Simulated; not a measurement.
Theory: DFT PBE, scalar-relativistic, plane waves, PAW. Several structures of Al₄Ga₃ from a search were relaxed, and the powder pattern of one of them was computed from 10° to 70° in 2θ (λ = 1.5406 Å).

Cu Kα1 powder pattern (kinematic, no thermal factors).
2θ (°) (relative intensity): 15.24 (21), 21.62 (11), 23.19 (11), 27.87 (15), 30.77 (11), 31.92 (9), 34.51 (9), 38.88 (100), 41.99 (7), 44.07 (35), 46.90 (2), 47.41 (14), 49.60 (3), 50.09 (2), 50.38 (6), 52.67 (2), 55.44 (3), 57.59 (4), 59.95 (3), 62.50 (4), 64.09 (11), 66.72 (19), 68.90 (2), 69.13 (2)

Question: Which structure gives it?
A.

```cif
data_structure
_symmetry_space_group_name_H-M 'P4/mmm'
_symmetry_Int_Tables_number 123
_cell_length_a 5.8074
_cell_length_b 5.8074
_cell_length_c 3.8319
_cell_angle_alpha 90.000
_cell_angle_beta 90.000
_cell_angle_gamma 90.000
_cell_volume 129.23
loop_
_atom_site_label
_atom_site_type_symbol
_atom_site_symmetry_multiplicity
_atom_site_Wyckoff_symbol
_atom_site_fract_x
_atom_site_fract_y
_atom_site_fract_z
_atom_site_occupancy
Al1 Al 4 k 0.23885 0.23885 0.50000 1
Ga1 Ga 2 f 0.00000 0.50000 0.00000 1
Ga2 Ga 1 c 0.50000 0.50000 0.00000 1
```

B.

```cif
data_structure
_symmetry_space_group_name_H-M 'R-3m:H'
_symmetry_Int_Tables_number 166
_cell_length_a 2.9130
_cell_length_b 2.9130
_cell_length_c 49.9072
_cell_angle_alpha 90.000
_cell_angle_beta 90.000
_cell_angle_gamma 120.000
_cell_volume 366.76
loop_
_atom_site_label
_atom_site_type_symbol
_atom_site_symmetry_multiplicity
_atom_site_Wyckoff_symbol
_atom_site_fract_x
_atom_site_fract_y
_atom_site_fract_z
_atom_site_occupancy
Al1 Al 6 c 0.66667 0.33333 0.76435 1
Al2 Al 6 c 0.33333 0.66667 0.81031 1
Ga1 Ga 6 c 0.00000 0.00000 0.71698 1
Ga2 Ga 3 a 0.00000 0.00000 0.00000 1
```

C.

```cif
data_structure
_symmetry_space_group_name_H-M 'I4/mmm'
_symmetry_Int_Tables_number 139
_cell_length_a 2.8916
_cell_length_b 2.8916
_cell_length_c 29.3200
_cell_angle_alpha 90.000
_cell_angle_beta 90.000
_cell_angle_gamma 90.000
_cell_volume 245.16
loop_
_atom_site_label
_atom_site_type_symbol
_atom_site_symmetry_multiplicity
_atom_site_Wyckoff_symbol
_atom_site_fract_x
_atom_site_fract_y
_atom_site_fract_z
_atom_site_occupancy
Al1 Al 4 e 0.00000 0.00000 0.14880 1
Al2 Al 4 e 0.50000 0.50000 0.21642 1
Ga1 Ga 4 e 0.50000 0.50000 0.07772 1
Ga2 Ga 2 a 0.00000 0.00000 0.00000 1
```

D.

```cif
data_structure
_symmetry_space_group_name_H-M 'P6mm'
_symmetry_Int_Tables_number 183
_cell_length_a 5.3288
_cell_length_b 5.3288
_cell_length_c 5.2088
_cell_angle_alpha 90.000
_cell_angle_beta 90.000
_cell_angle_gamma 120.000
_cell_volume 128.09
loop_
_atom_site_label
_atom_site_type_symbol
_atom_site_symmetry_multiplicity
_atom_site_Wyckoff_symbol
_atom_site_fract_x
_atom_site_fract_y
_atom_site_fract_z
_atom_site_occupancy
Al1 Al 3 c 0.50000 0.00000 0.55531 1
Al2 Al 1 a 0.00000 0.00000 0.33283 1
Ga1 Ga 2 b 0.33333 0.66667 0.05426 1
Ga2 Ga 1 a 0.00000 0.00000 0.84003 1
```

Answer: A. Its strongest line, at 2θ = 38.88°, has d = λ/(2 sin θ) = 2.314 Å and is the (2 0 1) reflection of the conventional P4/mmm cell with a = 5.807 Å, c = 3.832 Å. The others have their strongest lines at 37.8° (I4/mmm); 37.8° (R-3m); 37.9° (P6mm). In energy it lies 72 meV/atom above the lowest of those shown.

These are computed cells and needn't be stable.

Timing: 4 of the runs behind this (PBE cell relaxation; inputs of 7 atoms) took 35 s to 2.9 min of wall time each, on one thread of Intel Xeon 6975P-C (Granite Rapids). Launch command: `dft run input.yaml --threads 1 --pin off --max-ram 2560MiB --backend cpu --events-out ev --progress --plain --runs-dir out`. The hosts were shared with other jobs. The program was a development build.
